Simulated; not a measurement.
# Ti2Sb: from a trial structure to a relaxed crystal

Level of theory: DFT PBE, scalar-relativistic, plane waves, PAW. Cutoff 420 eV, Γ-centred k mesh, Gaussian smearing, no spin polarisation in the final step.

The start puts Ti2Sb on the sites of a reported Ti2Pd cell (I4/mmm, No. 139), with Sb in place of Pd, at a guessed volume.

```
CELL_PARAMETERS angstrom
-1.65805 1.65805 5.39484
1.65805 -1.65805 5.39484
1.65805 1.65805 -5.39484
ATOMIC_POSITIONS crystal
Ti 0.34000 0.34000 0.00000
Ti 0.66000 0.66000 0.00000
Sb 0.00000 0.00000 0.00000
```

Cell and atoms relax at zero pressure; the relaxation can't lower the symmetry of the start.

The zero of energy is the elements' standard structures at the same level; no fitted shifts are applied.

Question: Which crystal results?

Answer: It keeps I4/mmm (No. 139). The result has the MoSi2 (C11b) structure. Conventional cell: a = 3.534 Å, c = 8.831 Å. Ti is coordinated by 5 Ti at 2.90–2.95 Å, 5 Sb at 2.90–2.94 Å and 4 Ti at 3.53 Å; Sb is coordinated by 10 Ti at 2.90–2.94 Å and 4 Sb at 3.53 Å.

```xyz
3
Lattice="-1.7670 1.7670 4.4156 1.7670 -1.7670 4.4156 1.7670 1.7670 -4.4156" Properties=species:S:1:pos:R:3 pbc="T T T"
Ti    0.0000    0.0000    2.9415
Ti    0.0000    0.0000    5.8897
Sb    0.0000    0.0000    0.0000
```

Question: What are its volume, energy, density and gap?

Answer: The volume per atom is 18.38 Å³. The density is 6.55 g/cm³. The energy over the elements is -0.43 eV/atom and the gap on the 18×18×18 mesh is 0 eV (a metal).

The final run used a 18×18×18 mesh on its 3-atom cell and 0.10 eV smearing. For metals, differences of a few meV/atom aren't resolved. Spin–orbit coupling is left out. Symmetry constrained the relaxation, so the result can be a saddle point.

Cost: 3 runs of about 8.4 core-minutes in all, on Arm Neoverse V2 (shared hosts).